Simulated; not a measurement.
The calculation used DFT PBE, scalar-relativistic, plane waves, PAW. Settings: cutoff 420 eV, Γ-centred meshes spaced at most about 0.3 Å⁻¹, and about 0.25 Å⁻¹ or finer for metals (2π included), Gaussian smearing. Spin is collinear in cells that carry moments; the others ran without spin or lost their moments.

Temperature and zero-point effects are left out.

Two relaxed structures of TiTeW3:

A. (no moments)

```yaml
crystal:
  lattice:
    - [4.68372, 0.00000, 0.00000]
    - [0.00000, 4.68372, 0.00000]
    - [0.00000, 0.00000, 4.68372]
  atoms:
    - { symbol: Ti, position: [0.50000, 0.50000, 0.50000] }
    - { symbol: Te, position: [0.00000, 0.00000, 0.00000] }
    - { symbol: W, position: [0.00000, 0.50000, 0.50000] }
    - { symbol: W, position: [0.50000, 0.00000, 0.50000] }
    - { symbol: W, position: [0.50000, 0.50000, 0.00000] }
```

B. (parallel moments up to 0.6 μB)

```yaml
crystal:
  lattice:
    - [4.84640, 0.00000, 0.00000]
    - [0.00000, 4.84640, 0.00000]
    - [0.00000, 0.00000, 4.84640]
  atoms:
    - { symbol: Ti, position: [0.00000, 0.00000, 0.00000] }
    - { symbol: Te, position: [0.50000, 0.50000, 0.50000] }
    - { symbol: W, position: [0.00000, 0.50000, 0.50000] }
    - { symbol: W, position: [0.50000, 0.00000, 0.50000] }
    - { symbol: W, position: [0.50000, 0.50000, 0.00000] }
```

Question: Which placement of the atoms is lower in energy, and by how much?

Answer: A is lower, by 0.40 eV/atom. The two share one framework of sites and differ in which element sits where. A has the antiperovskite type, space group Pm-3m (No. 221), 20.5 Å³/atom and no gap on its mesh; B has the antiperovskite type, space group Pm-3m (No. 221), 22.8 Å³/atom and no gap. Counting Ti or W atoms around Te (for each partner element, those within 1.25 times its shortest distance or 1.15 times the sum of covalent radii, where it is the nearest in units of that sum or under 1.3), A has Te 12 and B has Te 6. Their magnetic states differ too. The denser one is the lower, and pressure would at first widen the difference. Even the lower one lies +1.95 eV/atom against the reference forms of the elements (uncorrected), so neither is stable at this level. In A, Ti is surrounded by 6 W at 2.34 Å; Te has 12 W at 3.31 Å; around W lie 2 Ti at 2.34 Å, 4 Te at 3.31 Å and 8 W at 3.31 Å. In B, around Ti lie 12 W at 3.43 Å; Te is surrounded by 6 W at 2.42 Å; around W lie 2 Te at 2.42 Å, 4 Ti at 3.43 Å and 8 W at 3.43 Å. Both come from invented guesses. The lowest form computed isn't among them: it has space group P6/mmm (No. 191), 25.7 Å³/atom and lies 0.32 eV/atom below the best shown.

These runs have no spin–orbit coupling, which can matter for Te and W. Another magnetic order may lie lower.
